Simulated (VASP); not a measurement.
A run of VASP 6.6.1 is set up as follows.

File INCAR:

```
PREC = Accurate
ENCUT = 250
EDIFF = 1E-7
ISMEAR = 0
SIGMA = 0.05
LREAL = Auto
LASPH = True
NELM = 60
ALGO = Fast
ISIF = 2
LWAVE = False
LCHARG = False
GGA = PE
IVDW = 12
NBANDS = 148
ISYM = 0
NCORE = 4
```

Contents of KPOINTS:

```
regular mesh
0
Gamma
  1 1 1
```

Contents of POSCAR:

```
Si49H20                                 
1.0
    7.6805938572      7.6805938572      0.0000000000
   -7.6805938572      7.6805938572      0.0000000000
    0.0000000000      0.0000000000     23.4276500000
  Si              H             
    49    20
Selective dynamics
Direct
     0.6850347753211871    0.3150153620507258    0.4099212245049227   T   T   T
     0.8140879032177110    0.6823086125087277    0.4098382300703891   T   T   T
     0.0494575251793559    0.9506349023477090    0.4285077640363855   T   T   T
     0.3177084997107052    0.1859584836266453    0.4098259411213017   T   T   T
     0.9631238130968058    0.5402075739962406    0.4384004540630693   T   T   T
     0.2057059286441584    0.7942373151416487    0.4273986491909372   T   T   T
     0.4597996088514659    0.0369544983613372    0.4383288289052238   T   T   T
     0.5389886461796347    0.4610317332339369    0.4399435344686304   T   T   T
     0.8742940676429313    0.3902786179083638    0.3774047018451507   T   T   T
     0.8831998782677067    0.8717341930385263    0.3755857088897857   T   T   T
     0.1282945721532796    0.1168451462331367    0.3755792918191057   T   T   T
     0.3878951577929991    0.3768038259019415    0.3780237493416749   T   T   T
     0.1131141077713336    0.6304418437150039    0.3770923177776461   T   T   T
     0.3695882174013053    0.8867855053293532    0.3771076893167191   T   T   T
     0.6097478304385928    0.1257712083642060    0.3773671211172952   T   T   T
     0.6232438279305865    0.6121223210175204    0.3780194747794687   T   T   T
     0.9983259047588422    0.2521937242962217    0.3240126214479823   T   T   T
     0.0023398691174911    0.7497629710350041    0.3120342979164198   T   T   T
     0.2502720302381957    0.9976352078110540    0.3120542980561832   T   T   T
     0.4983655709383502    0.2511443861430550    0.3124586363502078   T   T   T
     0.2487772957848715    0.5012538653114448    0.3252071153485192   T   T   T
     0.4987969907284488    0.7512149379892529    0.3251942676933786   T   T   T
     0.7478451557486639    0.0016983246474418    0.3240102789338180   T   T   T
     0.7489135013979983    0.5016267192348364    0.3124670061406560   T   T   T
     0.8727097548743821    0.1273196906804029    0.2645109319328354   T   T   T
     0.8759723421339466    0.6250436082709732    0.2568148418738093   T   T   T
     0.1236767421996808    0.8763369750730197    0.2556440100232161   T   T   T
     0.3749596711044625    0.1240231953898556    0.2568229284339408   T   T   T
     0.1263147320229854    0.3746381011087764    0.2646403670638181   T   T   T
     0.3730421046711099    0.6269643136816555    0.2651562683753076   T   T   T
     0.6253900744570514    0.8737066722126064    0.2646390366951388   T   T   T
     0.6226138535246601    0.3774239285339028    0.2565868650495125   T   T   T
     0.7503273388271192    0.2496808706979278    0.2025659164868258   T   T   T
     0.7482702343063539    0.7518766274734250    0.2025704303669822   T   T   T
     0.9956412513304532    0.0043678352842831    0.2025008623360582   T   T   T
     0.2481261264791386    0.2517254105190558    0.2025729155474241   T   T   T
     0.0029478006266232    0.4973599072196831    0.2028077289613337   T   T   T
     0.2514418303885252    0.7485577246052693    0.2022933962644554   T   T   T
     0.5026418964912677    0.9970596787290652    0.2028091645486515   T   T   T
     0.4954363101666276    0.5045699992544034    0.2026981231222590   T   T   T
     0.8750000000000000    0.3750000000000000    0.1455075519999980   F   F   F
     0.8750000000000000    0.8750000000000000    0.1455075519999980   F   F   F
     0.1250000000000000    0.1250000000000000    0.1455075519999980   F   F   F
     0.3750000000000000    0.3750000000000000    0.1455075519999980   F   F   F
     0.1250000000000000    0.6250000000000000    0.1455075519999980   F   F   F
     0.3750000000000000    0.8750000000000000    0.1455075519999980   F   F   F
     0.6250000000000000    0.1250000000000000    0.1455075519999980   F   F   F
     0.6250000000000000    0.6250000000000000    0.1455075519999980   F   F   F
     0.2549961241253126    0.7446329117268577    0.5223659146352354   T   T   T
     0.9516281893000027    0.2983718106999973    0.1067115139999970   F   F   F
     0.7983718106999973    0.4516281893000027    0.1067115139999970   F   F   F
     0.9516281893000027    0.7983718106999973    0.1067115139999970   F   F   F
     0.7983718106999973    0.9516281893000027    0.1067115139999970   F   F   F
     0.2016281893000027    0.0483718106999973    0.1067115139999970   F   F   F
     0.0483718106999973    0.2016281893000027    0.1067115139999970   F   F   F
     0.4516281893000027    0.2983718106999973    0.1067115139999970   F   F   F
     0.2983718106999973    0.4516281893000027    0.1067115139999970   F   F   F
     0.2016281893000027    0.5483718106999973    0.1067115139999970   F   F   F
     0.0483718106999973    0.7016281893000027    0.1067115139999970   F   F   F
     0.4516281893000027    0.7983718106999973    0.1067115139999970   F   F   F
     0.2983718106999973    0.9516281893000027    0.1067115139999970   F   F   F
     0.7016281893000027    0.0483718106999973    0.1067115139999970   F   F   F
     0.5483718106999973    0.2016281893000027    0.1067115139999970   F   F   F
     0.7016281893000027    0.5483718106999973    0.1067115139999970   F   F   F
     0.5483718106999973    0.7016281893000027    0.1067115139999970   F   F   F
     0.3854520338611633    0.7799898940680036    0.5344089890010327   T   T   T
     0.1726160207692761    0.8119220591723437    0.5628562295548851   T   T   T
     0.2398751351932268    0.6092900076943980    0.5315903520260601   T   T   T
     0.0124541161723247    0.9876189226059359    0.4878090062739190   T   T   T
```

Potentials or basis: VASP PAW PBE potentials, release 64 (Si, H).

The run is started by

```sh
$ cat potpaw_PBE.64/Si/POTCAR potpaw_PBE.64/H/POTCAR > POTCAR
$ mpirun -np 8 vasp_gam > vasp.out
```

Question: Predict the dispersion energy per atom.

Answer: -0.186 eV.

Question: What does it give for the largest force?

Answer: 0.348 eV/Å.

Question: Estimate the band gap on the k mesh.

Answer: 0.50 eV, direct.

Forces in eV/Å, atoms in the order of the input:
```
Si   0.016  0.000  0.006
Si   0.010  0.004  0.009
Si   0.039  0.000 -0.058
Si   0.011 -0.004  0.009
Si  -0.012  0.004  0.024
Si   0.010  0.000  0.018
Si  -0.013 -0.004  0.024
Si   0.001  0.000  0.023
Si   0.021  0.001 -0.001
Si  -0.014  0.006 -0.007
Si  -0.014 -0.006 -0.008
Si  -0.011  0.019 -0.002
Si   0.011 -0.004  0.011
Si   0.010  0.004  0.011
Si   0.021 -0.001  0.000
Si  -0.011 -0.019 -0.002
Si   0.012 -0.001 -0.004
Si  -0.004 -0.004 -0.011
Si  -0.004  0.004 -0.010
Si   0.005 -0.001 -0.013
Si  -0.005  0.004 -0.003
Si  -0.005 -0.004 -0.003
Si   0.012  0.001 -0.004
Si   0.005  0.000 -0.013
Si   0.010  0.000  0.001
Si  -0.006  0.004 -0.001
Si  -0.006  0.000 -0.003
Si  -0.006 -0.004  0.000
Si  -0.006 -0.012  0.002
Si   0.005  0.000 -0.012
Si  -0.006  0.012  0.001
Si  -0.007  0.000 -0.008
Si   0.008  0.000  0.003
Si   0.009 -0.005 -0.003
Si   0.012  0.000  0.011
Si   0.010  0.005 -0.003
Si   0.010  0.004 -0.001
Si   0.009  0.000  0.000
Si   0.010 -0.004 -0.001
Si   0.002  0.000  0.003
Si   0.259  0.025  0.078
Si  -0.346 -0.019  0.029
Si  -0.346  0.020  0.028
Si  -0.321 -0.002  0.058
Si   0.294 -0.001  0.023
Si   0.293  0.001  0.023
Si   0.258 -0.024  0.079
Si  -0.322  0.002  0.057
Si  -0.008 -0.001 -0.089
H   -0.185 -0.023 -0.064
H    0.169  0.023  0.012
H   -0.164  0.028  0.029
H    0.196 -0.026 -0.087
H   -0.164 -0.027  0.029
H    0.196  0.026 -0.087
H   -0.163  0.026  0.026
H    0.203 -0.030 -0.076
H   -0.199  0.008 -0.076
H    0.173 -0.016  0.009
H   -0.199 -0.008 -0.076
H    0.173  0.016  0.009
H   -0.185  0.023 -0.064
H    0.169 -0.023  0.012
H   -0.163 -0.025  0.026
H    0.203  0.030 -0.076
H    0.057  0.084  0.020
H   -0.062 -0.013  0.070
H    0.076 -0.074  0.010
H   -0.034  0.000  0.082
```

 Expect the measured gap to be larger: semilocal functionals such as PBE lack the derivative discontinuity.

Cost: the PBE+D3(BJ) single point behind this (69 atoms in its input) took 52 s of wall time on 8 MPI ranks of Intel Xeon 6975P-C (Granite Rapids). The host was shared, so the time is rough.
